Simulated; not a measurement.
## WI3: from a trial structure to a relaxed crystal

The calculation used DFT PBE, scalar-relativistic, plane waves, PAW. Cutoff 420 eV, Γ-centred k mesh, Gaussian smearing, no spin polarisation in the final step.

The start puts WI3 on the Ni3Sn (D0_19) structure type (P6_3/mmc, No. 194), with W in place of Sn, I in place of Ni, at a guessed volume.

```
W I
1.0
     7.48205    0.00000    0.00000
    -3.74103    6.47965    0.00000
     0.00000    0.00000    6.00550
W I
2 6
Direct
  0.33333 0.66667 0.25000
  0.66667 0.33333 0.75000
  0.83300 0.66600 0.25000
  0.16700 0.83300 0.75000
  0.33400 0.16700 0.25000
  0.16700 0.33400 0.75000
  0.83300 0.16700 0.25000
  0.66600 0.83300 0.75000
```

Cell and atoms relax at zero pressure; the relaxation can't lower the symmetry of the start. After a coarse first stage the cell is made exact in the group found at 0.06 Å.

Formation energies are uncorrected and refer to the elements' standard structures at the same level.

Problem. Which crystal results?

Solution. It keeps P6_3/mmc (No. 194), but not the shape of the type it started on. Conventional cell: a = 11.160 Å, c = 3.548 Å. Around W lie 6 I at 2.76 Å and 2 W at 3.55 Å; I has 2 W at 2.76 Å.

```
W I
1.0
    11.16026    0.00000    0.00000
    -5.58013    9.66507    0.00000
     0.00000    0.00000    3.54767
W I
2 6
Direct
  0.33333 0.66667 0.25000
  0.66667 0.33333 0.75000
  0.77623 0.55246 0.25000
  0.22377 0.77623 0.75000
  0.44754 0.22377 0.25000
  0.22377 0.44754 0.75000
  0.77623 0.22377 0.25000
  0.55246 0.77623 0.75000
```

Problem. What are its volume, energy, density and gap?

Solution. The volume per atom is 47.8 Å³, the density is 4.9 g/cm³ and the energy over the elements is 0.34 eV/atom. The gap on the 6×6×10 mesh is 0 eV (a metal).

The final run used a 6×6×10 mesh on its 8-atom cell and 0.10 eV smearing. The k mesh leaves about 4 meV/atom of noise in metals. Weakly bound directions are ill-defined at this level, which has no dispersion term. Spin–orbit coupling is left out. Symmetry constrained the relaxation, so the result can be a saddle point. The steps took roughly 22 core-minutes in all.